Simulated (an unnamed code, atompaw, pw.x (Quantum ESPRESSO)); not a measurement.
## pw.x on bcc Al: one setting changed

Potential: PAW, atompaw 4.2.0.5, PBE; core [Ne], reference 3s2 3p1; waves: 3s (bound): rc 2.20 bohr; 3s channel at -0.25 Ry: rc 2.20 bohr; 3p (bound): rc 2.20 bohr; 3p channel at 0.2 Ry: rc 2.20 bohr; 3d channel at 0.35 Ry: rc 2.20 bohr; 3d channel at 1.92 Ry: rc 2.20 bohr; local part: troulliermartins scheme with l = 3 at 1 Ry, radius 2.00 bohr; core correction: smooth core density matched at 1.60 bohr; augmentation: besselshape compensation charge, radius 2.10 bohr; PAW radius 2.20 bohr; waves and projectors: custom rrkj gramschmidtortho.

The reference run (k-mesh 14³, cutoffs 40/400 Ry, Fermi–Dirac 0.01 Ry, mixing_beta 0.4, conv_thr 1e-9, no spin) gives 0.11 GPa at 16.945 Å³/atom, where all-electron LAPW gives 0.07 GPa. This run, with its own iteration cap, changes tot_charge to -2, a wrong or extreme entry chosen on purpose.

```
&control
  calculation='scf', prefix='x', pseudo_dir='./', outdir='./tmp', tstress=.true., disk_io='none'
/
&system
  ibrav=0, nat=1, ntyp=1, ecutwfc=40, ecutrho=400, nbnd=8,
  occupations='smearing', smearing='fd', degauss=0.01, tot_charge=-2
/
&electrons
  conv_thr=1e-09, mixing_beta=0.4, electron_maxstep=70
/
ATOMIC_SPECIES
Al 1.0 Al.UPF
CELL_PARAMETERS angstrom
  -1.61805716 1.61805716 1.61805716
  1.61805716 -1.61805716 1.61805716
  1.61805716 1.61805716 -1.61805716
ATOMIC_POSITIONS crystal
Al 0.0000 0.0000 0.0000
K_POINTS automatic
14 14 14 0 0 0
```

```bash
pw.x < Al.scf.in > Al.scf.out
```

Q: How does the run end?

A: It converges in 7 iterations; the free energy moves by +18.20 eV/atom and the pressure by +220.08 GPa. The cell is charged against a uniform background, so energy and pressure depend on the zero of the potential and are not those of the crystal.

```
Message from routine setup:
     using ibrav=0 with symmetry is DISCOURAGED, use correct ibrav instead
     lattice parameter (alat)  =       5.2961  a.u.
     unit-cell volume          =     114.3505 (a.u.)^3
     number of electrons       =         5.00
     number of Kohn-Sham states=            8
     kinetic-energy cutoff     =      40.0000  Ry
     charge density cutoff     =     400.0000  Ry
     scf convergence threshold =      1.0E-09
     Exchange-correlation= SLA PW PBX PBC
     number of k points=   104  Fermi-Dirac smearing, width (Ry)=  0.0100
     negative rho (up, down):  1.807E-03 0.000E+00
     iteration #  1     ecut=    40.00 Ry     beta= 0.40
     negative rho (up, down):  3.060E-03 0.000E+00
     total energy              =     -38.16392408 Ry
     estimated scf accuracy    <       0.01182516 Ry
     iteration #  2     ecut=    40.00 Ry     beta= 0.40
     negative rho (up, down):  5.833E-03 0.000E+00
     total energy              =     -38.15882347 Ry
     estimated scf accuracy    <       0.00392482 Ry
     iteration #  3     ecut=    40.00 Ry     beta= 0.40
     negative rho (up, down):  5.753E-03 0.000E+00
     total energy              =     -38.15894066 Ry
     estimated scf accuracy    <       0.00001119 Ry
     iteration #  4     ecut=    40.00 Ry     beta= 0.40
     negative rho (up, down):  5.888E-03 0.000E+00
     total energy              =     -38.15894731 Ry
     estimated scf accuracy    <       0.00000946 Ry
     iteration #  5     ecut=    40.00 Ry     beta= 0.40
     negative rho (up, down):  5.768E-03 0.000E+00
     total energy              =     -38.15894769 Ry
     estimated scf accuracy    <       0.00000064 Ry
     iteration #  6     ecut=    40.00 Ry     beta= 0.40
     negative rho (up, down):  5.798E-03 0.000E+00
     total energy              =     -38.15894777 Ry
     estimated scf accuracy    <          9.3E-09 Ry
     iteration #  7     ecut=    40.00 Ry     beta= 0.40
     negative rho (up, down):  5.796E-03 0.000E+00
     the Fermi energy is    10.5511 ev
!    total energy              =     -38.15894778 Ry
     estimated scf accuracy    <          8.1E-11 Ry
     smearing contrib. (-TS)   =      -0.00208120 Ry
     The total energy is F=E-TS. E is the sum of the following terms:
     one-electron contribution =       6.13565822 Ry
     hartree contribution      =       0.02120854 Ry
     xc contribution           =      -3.88632709 Ry
     ewald contribution        =      -5.35586600 Ry
     one-center paw contrib.   =     -35.07154025 Ry
     convergence has been achieved in   7 iterations
     negative rho (up, down):  5.796E-03 0.000E+00
          total   stress  (Ry/bohr**3)                   (kbar)     P=     2201.84
     Message from routine punch:
     Nothing written, as per user request (disk_io='none')
```

The run took about 6.4 s on one core of a shared host (Intel(R) Xeon(R) 6975P-C, 192 threads, 1512 GiB, load 51).

Quantum ESPRESSO was version 7.5.
